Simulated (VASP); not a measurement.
# BP: G0W0, by functional

BP, F-43m (no. 216), 2 atoms in the cell.

| Functional | Quasiparticle gap on the mesh (eV) | Gap of the starting point on the mesh (eV) | Quasiparticle gap at the zone centre (eV) | Starting gap at the zone centre (eV) | Correction of the gap between the band edges on the mesh (eV) | Time (s) |
|---|---|---|---|---|---|---|
| LDA | 1.96 | 1.27 | 4.27 | 3.36 | 0.69 | 14 |
| PBE | 1.98 | 1.32 | 4.29 | 3.39 | 0.67 | 16 |
| PBEsol | 1.96 | 1.20 | 4.27 | 3.35 | 0.76 | 15 |
| r2SCAN | 2.11 | 1.49 | 4.43 | 3.58 | 0.63 | 24 |
| HSE06 | 2.32 | 2.13 | 4.69 | 4.40 | 0.19 | 54 |
| PBE0 | 2.52 | 2.89 | 4.91 | 5.15 | -0.37 | 39 |
| RPBE | 2.01 | 1.33 | 4.30 | 3.39 | 0.67 | 14 |
| SCAN | 2.15 | 1.61 | 4.49 | 3.78 | 0.54 | 27 |

Limits: the gaps are those between levels on the mesh, so a band edge that lies off it isn't seen.

## Input of the first row

INCAR.step1:
```
ALGO     = Normal         # electronic algorithm
EDIFF    = 1E-8           # SCF threshold, eV
ENCUT    = 400            # plane-wave cutoff, eV
GGA      = CA             # functional
ISMEAR   = 0              # smearing method
KPAR     = 4            
LASPH    = True           # aspherical terms in the spheres
LCHARG   = False          # write CHGCAR
LREAL    = False          # projectors in reciprocal space
LWAVE    = True           # write WAVECAR
NELM     = 150            # most SCF steps
PREC     = Accurate       # precision mode
SIGMA    = 0.05           # smearing width, eV
```

INCAR.step2, as INCAR.step1 but for:
```
- ALGO = Normal
- NELM = 150
+ ALGO = Exact
+ ISTART = 1
+ LOPTICS = True
+ NBANDS = 152
+ NELM = 1
```

INCAR.step3, as INCAR.step2 but for:
```
- ALGO = Exact
- EDIFF = 1E-8
- LOPTICS = True
- LWAVE = True
- NELM = 1
+ ALGO = EVGW0
+ ENCUTGW = 200
+ LWAVE = False
+ NBANDSGW = 8
+ NELMGW = 1
+ NOMEGA = 96
+ OMEGAMAX = 20
+ PRECFOCK = Fast
```

KPOINTS:
```
k-points
0
Gamma
  4 4 4
```

POSCAR:
```
BP
1.0
    0.0000000000      2.2690000000      2.2690000000
    2.2690000000      0.0000000000      2.2690000000
    2.2690000000      2.2690000000      0.0000000000
P B
1 1
Direct
    0.7500000000      0.7500000000      0.7500000000
    0.0000000000      0.0000000000      0.0000000000
```

Commands (each step's output is kept before the next begins):
```
cat potpaw_LDA.64/P_GW/POTCAR potpaw_LDA.64/B_GW/POTCAR > POTCAR
cp INCAR.step1 INCAR
mpirun -np 4 vasp_std > vasp.out
cp INCAR.step2 INCAR
mpirun -np 4 vasp_std > vasp.out
cp INCAR.step3 INCAR
mpirun -np 4 vasp_std > vasp.out
```

Changes of the last row against the first:
```
(all steps)
- GGA = CA
+ METAGGA = SCAN
+ LMIXTAU = True
- cat potpaw_LDA.64/P_GW/POTCAR potpaw_LDA.64/B_GW/POTCAR > POTCAR
+ cat potpaw_PBE.64/P_GW/POTCAR potpaw_PBE.64/B_GW/POTCAR > POTCAR
```

VASP 6.6.1 took 14 s on 4 cores (Intel Xeon Platinum 8488C (Sapphire Rapids)), a shared host.
